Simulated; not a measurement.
All numbers below come from an electronic-structure code, DFT PBE, scalar-relativistic, plane waves, PAW. All cells share a 420 eV cutoff and Γ-centred k meshes spaced at most about 0.3 Å⁻¹ (2π included). No spin polarisation.

Each guess is relaxed in cell and atoms at zero pressure, on a coarse mesh first where it starts far from rest and then on a converged one. The steps can't lower the symmetry of the start, but it can rise. Energies are static (0 K, no zero-point motion).

Two unrelaxed guesses for HfSn3Se8:

A.

```yaml
crystal:
  lattice:
    - [3.82493, 0.00000, 0.00000]
    - [-1.91246, 3.31248, 0.00000]
    - [0.00000, 0.00000, 26.03825]
  atoms:
    - { symbol: Hf, position: [0.00000, 0.00000, 0.50000] }
    - { symbol: Sn, position: [0.00000, 0.00000, 0.00000] }
    - { symbol: Sn, position: [0.00000, 0.00000, 0.25000] }
    - { symbol: Sn, position: [0.00000, 0.00000, 0.75000] }
    - { symbol: Se, position: [0.66667, 0.33333, 0.18961] }
    - { symbol: Se, position: [0.66667, 0.33333, 0.43961] }
    - { symbol: Se, position: [0.66667, 0.33333, 0.68961] }
    - { symbol: Se, position: [0.66667, 0.33333, 0.93961] }
    - { symbol: Se, position: [0.33333, 0.66667, 0.06039] }
    - { symbol: Se, position: [0.33333, 0.66667, 0.31039] }
    - { symbol: Se, position: [0.33333, 0.66667, 0.56039] }
    - { symbol: Se, position: [0.33333, 0.66667, 0.81039] }
```

B.

```yaml
crystal:
  lattice:
    - [7.67046, 0.00000, 0.00000]
    - [-3.83523, 6.64282, 0.00000]
    - [0.00000, 0.00000, 6.47462]
  atoms:
    - { symbol: Hf, position: [0.00000, 0.00000, 0.00000] }
    - { symbol: Sn, position: [0.50000, 0.50000, 0.00000] }
    - { symbol: Sn, position: [0.50000, 0.00000, 0.00000] }
    - { symbol: Sn, position: [0.00000, 0.50000, 0.00000] }
    - { symbol: Se, position: [0.83333, 0.66667, 0.75710] }
    - { symbol: Se, position: [0.83333, 0.16667, 0.75710] }
    - { symbol: Se, position: [0.33333, 0.66667, 0.75710] }
    - { symbol: Se, position: [0.33333, 0.16667, 0.75710] }
    - { symbol: Se, position: [0.66667, 0.83333, 0.24290] }
    - { symbol: Se, position: [0.66667, 0.33333, 0.24290] }
    - { symbol: Se, position: [0.16667, 0.83333, 0.24290] }
    - { symbol: Se, position: [0.16667, 0.33333, 0.24290] }
```

Problem. Where do they end, and which end is lower?

Solution. A ends lower, by 40 meV/atom. A: P-3m1 at 27.5 Å³/atom → P-3m1 at 29.9 Å³/atom; B: P-3m1 at 27.5 Å³/atom → P-3m1 at 30.0 Å³/atom. Counting Se atoms around Hf and Sn (those within 1.25 times the shortest such distance or 1.15 times the sum of covalent radii, 1.27 where that leaves under three), the end of A and the end of B both have Hf 6, Sn 6. End of A. Conventional cell: a = 3.847 Å, c = 28.023 Å. Hf is surrounded by 6 Se at 2.70 Å; Sn on a site of symmetry -3m is surrounded by 6 Se at 2.74 Å; Se on its first site has 3 Sn at 2.74 Å; 4 more sites not described. End of B. Conventional cell: a = 7.713 Å, c = 6.987 Å. Hf has 6 Se at 2.71 Å; Sn is surrounded by 6 Se at 2.73–2.76 Å; Se on a site of symmetry m is surrounded by 1 Hf at 2.71 Å and 2 Sn at 2.76 Å; 1 more site not described.

Shaken at random and relaxed again, the end of A came back. Shaken at random and relaxed again, the end of B came back. Weakly bound directions are ill-defined at this level, which has no dispersion term (P-3m1 at 29.9 Å³/atom, P-3m1 at 30.0 Å³/atom), and this can change margins and order among such cells. Spin–orbit coupling, which can matter for Hf, is left out.
